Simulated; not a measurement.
# O started in the widest void in corundum Al2O3, 121 atoms, charge −2

All numbers come from an electronic-structure code (PAW, plane waves, no spin–orbit coupling) at the single k point (¼, ¼, ¼) without its symmetry partners. The atoms were relaxed with PBEsol in a fixed cell; other functionals are single points on those atoms unless said otherwise. The valence top and gap of the host come from its small cell on a dense mesh, with the band extrema sought between the mesh points, lined up by the mean potential, PBEsol gap 6.03 eV, HSE06 gap 7.99 eV, r²SCAN gap 7.03 eV. The charge correction uses an assumed dielectric constant of 10.

Relaxed structure:

```cif
data_structure
_symmetry_space_group_name_H-M 'P 1'
_symmetry_Int_Tables_number 1
_cell_length_a 9.5479
_cell_length_b 9.5479
_cell_length_c 13.0136
_cell_angle_alpha 90.000
_cell_angle_beta 90.000
_cell_angle_gamma 120.000
_cell_volume 1027.40
loop_
_atom_site_label
_atom_site_type_symbol
_atom_site_fract_x
_atom_site_fract_y
_atom_site_fract_z
_atom_site_occupancy
Al1 Al 0.33645 0.16932 0.18467 1
Al2 Al 0.33531 0.66636 0.18467 1
Al3 Al 0.83565 0.16606 0.18380 1
Al4 Al 0.83540 0.66795 0.18477 1
Al5 Al 0.16685 0.33452 0.01129 1
Al6 Al 0.16866 0.83357 0.01838 1
Al7 Al 0.66696 0.33373 0.01793 1
Al8 Al 0.66719 0.83234 0.01953 1
Al9 Al 0.16665 0.33780 0.31556 1
Al10 Al 0.16900 0.83507 0.31359 1
Al11 Al 0.67401 0.33625 0.30651 1
Al12 Al 0.66523 0.82831 0.31359 1
Al13 Al 0.18121 0.33516 0.52984 1
Al14 Al 0.16842 0.84048 0.51824 1
Al15 Al 0.67277 0.33337 0.51355 1
Al16 Al 0.66712 0.83533 0.51880 1
Al17 Al 0.00125 0.00229 0.35139 1
Al18 Al 0.00471 0.50270 0.35122 1
Al19 Al 0.50597 0.00299 0.35057 1
Al20 Al 0.48645 0.48393 0.37520 1
Al21 Al 0.00285 0.00171 0.14734 1
Al22 Al 0.00260 0.50014 0.14566 1
Al23 Al 0.50113 0.99979 0.14686 1
Al24 Al 0.50303 0.50266 0.15410 1
Al25 Al 0.99709 0.99556 0.65170 1
Al26 Al 0.00265 0.50306 0.64643 1
Al27 Al 0.50125 0.00691 0.64700 1
Al28 Al 0.48841 0.48877 0.63542 1
Al29 Al 0.99579 0.99706 0.85873 1
Al30 Al 0.00451 0.49791 0.85166 1
Al31 Al 0.50083 0.00093 0.85165 1
Al32 Al 0.50310 0.50589 0.84963 1
Al33 Al 0.32566 0.16558 0.69134 1
Al34 Al 0.33775 0.67451 0.68600 1
Al35 Al 0.83355 0.16636 0.68418 1
Al36 Al 0.82941 0.66221 0.68488 1
Al37 Al 0.34413 0.17483 0.47396 1
Al38 Al 0.33196 0.67175 0.47920 1
Al39 Al 0.84037 0.16774 0.48030 1
Al40 Al 0.83619 0.66773 0.48099 1
Al41 Al 0.33342 0.16781 0.98064 1
Al42 Al 0.33452 0.66600 0.98061 1
Al43 Al 0.83443 0.16744 0.98050 1
Al44 Al 0.83415 0.66529 0.98147 1
Al45 Al 0.18319 0.33234 0.79026 1
Al46 Al 0.16383 0.83191 0.81467 1
Al47 Al 0.66852 0.33590 0.81386 1
Al48 Al 0.66498 0.83281 0.81394 1
O1 O 0.15573 0.00173 0.24902 1
O2 O 0.14982 0.49999 0.24504 1
O3 O 0.65573 0.99950 0.24873 1
O4 O 0.65927 0.50172 0.24614 1
O5 O 0.33487 0.01451 0.08266 1
O6 O 0.33492 0.51259 0.08266 1
O7 O 0.83362 0.01236 0.08402 1
O8 O 0.83616 0.51366 0.08125 1
O9 O 0.00211 0.15409 0.24921 1
O10 O 0.00225 0.65506 0.24881 1
O11 O 0.50425 0.15112 0.24524 1
O12 O 0.50428 0.65797 0.24507 1
O13 O 0.34925 0.34647 0.25366 1
O14 O 0.34887 0.84742 0.24953 1
O15 O 0.85062 0.34736 0.24693 1
O16 O 0.84993 0.84819 0.25015 1
O17 O 0.18254 0.16871 0.08219 1
O18 O 0.18282 0.66919 0.08316 1
O19 O 0.68159 0.16679 0.08177 1
O20 O 0.68346 0.66702 0.08319 1
O21 O 0.18379 0.02332 0.58319 1
O22 O 0.18321 0.52091 0.58121 1
O23 O 0.67977 0.01565 0.58312 1
O24 O 0.68676 0.51401 0.58223 1
O25 O 0.16665 0.18111 0.41590 1
O26 O 0.16664 0.68697 0.41573 1
O27 O 0.67565 0.17794 0.41529 1
O28 O 0.66498 0.67704 0.41754 1
O29 O 0.01468 0.33452 0.41537 1
O30 O 0.01572 0.83740 0.41656 1
O31 O 0.53125 0.31909 0.40155 1
O32 O 0.51663 0.83666 0.41643 1
O33 O 0.01055 0.17729 0.91911 1
O34 O 0.01403 0.67863 0.91650 1
O35 O 0.51407 0.18078 0.91630 1
O36 O 0.51984 0.68497 0.92014 1
O37 O 0.00468 0.34683 0.74775 1
O38 O 0.99420 0.83718 0.74994 1
O39 O 0.50310 0.34919 0.74940 1
O40 O 0.50298 0.85509 0.74951 1
O41 O 0.48732 0.32111 0.08310 1
O42 O 0.48702 0.82132 0.08202 1
O43 O 0.98637 0.31851 0.08201 1
O44 O 0.98825 0.82013 0.08348 1
O45 O 0.48596 0.17444 0.58204 1
O46 O 0.48646 0.67261 0.58398 1
O47 O 0.98286 0.16204 0.58293 1
O48 O 0.98994 0.67066 0.58213 1
O49 O 0.27003 0.32152 0.65489 1
O50 O 0.33482 0.82668 0.58260 1
O51 O 0.83666 0.32122 0.58243 1
O52 O 0.83316 0.81944 0.58273 1
O53 O 0.31136 0.50975 0.39864 1
O54 O 0.32319 0.98938 0.41484 1
O55 O 0.82688 0.49003 0.41515 1
O56 O 0.82041 0.98384 0.41631 1
O57 O 0.32062 0.33217 0.91172 1
O58 O 0.32089 0.83342 0.91570 1
O59 O 0.81984 0.33312 0.91510 1
O60 O 0.81914 0.83157 0.91826 1
O61 O 0.34663 0.00110 0.75035 1
O62 O 0.35848 0.53309 0.76645 1
O63 O 0.84288 0.99794 0.75001 1
O64 O 0.84938 0.49832 0.74890 1
O65 O 0.13855 0.12275 0.76375 1
O66 O 0.15318 0.65490 0.74879 1
O67 O 0.65408 0.15656 0.74867 1
O68 O 0.65511 0.65467 0.74980 1
O69 O 0.16556 0.48853 0.92009 1
O70 O 0.16560 0.98181 0.91997 1
O71 O 0.66770 0.48682 0.91601 1
O72 O 0.66761 0.98768 0.91636 1
O73 O 0.39952 0.38633 0.51033 1
```

Chemical potentials μ are those of reference phases of the elements at zero temperature by the same functional (the usual solids, diamond for C, grey Sn, and the molecules H2, N2, O2, F2, Cl2, Br2 and S8).

```csv
functional,E(defect) − E(host) − Σ nμ + q·E_VBM (eV),monopole (eV),alignment (eV),formation energy at E_F = VBM (eV),moment (μB),"wall time, shared host"
PBEsol,9.26,0.77,-0.21,9.82,0 (no spin),12 s on NVIDIA GB200 (relaxation)
```

(1) Estimate the formation energy and moment that HSE06 gives on these atoms.

HSE06 one-electron levels near the gap (the ten most localised at most), from the host's valence top, not corrected for the charge's images:

```csv
level (eV),spin,filling,atoms sharing it,element of the atom with most weight
-0.23,both,2.00,52.4,spread
-0.20,both,2.00,58.8,spread
-0.13,both,2.00,53.4,spread
-0.09,both,2.00,21.3,O
-0.07,both,2.00,38.4,spread
0.03,both,2.00,21.1,O
0.09,both,2.00,23.7,O
0.84,both,2.00,7.4,O
0.89,both,2.00,7.5,O
1.28,both,2.00,4.9,O
```

r²SCAN one-electron levels near the gap (the ten most localised at most), from the host's valence top, not corrected for the charge's images:

```tsv
level (eV)	spin	filling	atoms sharing it	element of the atom with most weight
-0.19	both	2.00	56.5	spread
-0.17	both	2.00	54.5	spread
-0.10	both	2.00	39.9	spread
-0.06	both	2.00	17.4	O
-0.04	both	2.00	38.1	spread
0.06	both	2.00	19.1	O
0.12	both	2.00	20.8	O
0.89	both	2.00	7.2	O
0.96	both	2.00	7.3	O
1.34	both	2.00	4.8	O
```

All elements are taken at their own reference at once; growth conditions shift these energies, within the limits that competing phases set.

One k point and a cell of this size can leave errors of several tenths of an eV in such numbers.

## Answers

(1) 12.55 eV at E_F = VBM (11.99 eV before the monopole term 0.77 eV and the alignment -0.21 eV), moment 0 (no spin). r²SCAN gives 10.82 eV.
